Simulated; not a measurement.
K3TaS4: 33S NMR of the central transition

Cell: a refined structure from the COD whose atoms were relaxed with PBE, the cell held.

```cif
data_K3TaS4
_symmetry_space_group_name_H-M 'Pnma'
_symmetry_Int_Tables_number 62
_cell_length_a 9.3150
_cell_length_b 10.8490
_cell_length_c 9.4070
_cell_angle_alpha 90.000
_cell_angle_beta 90.000
_cell_angle_gamma 90.000
loop_
_atom_site_label
_atom_site_type_symbol
_atom_site_symmetry_multiplicity
_atom_site_Wyckoff_symbol
_atom_site_fract_x
_atom_site_fract_y
_atom_site_fract_z
K1 K 8 d 0.5574 0.5463 0.2884
K9 K 4 c 0.6354 0.2500 0.0815
Ta Ta 4 c 0.7140 0.2500 0.5122
S17 S 4 c 0.4894 0.2500 0.4141
S21 S 4 c 0.6917 0.2500 0.7539
S25 S 8 d 0.8336 0.4240 0.4459
```

One atom of each set is listed.

Level of theory: DFT, PBE, plane waves and PAW (field gradients read without the response of the frozen cores, which leaves them typically 4 to 6 % off), scalar-relativistic, 420 eV cutoff, Γ-centred 3×3×3 k-points, Fermi–Dirac smearing 0.02 eV.

33S has I = 3/2 and Q = -69.40 mb (Pyykkö 2018); at 23.5 T its Larmor frequency is ν₀ = 76.9 MHz. Only the quadrupole interaction is simulated: positions count from each site's isotropic chemical shift, and J coupling is left out, as are shift anisotropy and dipolar coupling, which fast spinning averages.

The S sites: S17 (4 atoms; 1 Ta at 2.29 Å; also 1 K at 3.30 Å); S21 (4 atoms; 1 Ta at 2.28 Å; also 5 K at 3.13–3.23 Å); S25 (8 atoms; 1 Ta at 2.28 Å; also 2 K at 3.25–3.31 Å).

Fitted components of the simulated spectrum:

```
component  |C_Q| (MHz)     η
        A        0.871  0.49
        B         1.52  0.02
        C         1.88  0.36
```

Problem. Which site most likely gives which component?

Solution. By the calculation, A is S21, B is S25, C is S17. At S17 V_zz points along its bond to Ta (within 10°).

Without spin–orbit coupling the gradients at and beside Ta can be off by some per cent, at some sites by more.

The run took 1.9 min of wall time (1.9 min of CPU time) and 1.7 GiB at its peak, on 1 thread of Arm Neoverse V2 (aarch64; 8 cores open to the job, memory cap 3.0 GiB, no GPU), a shared host with a load of 0.5 a core.
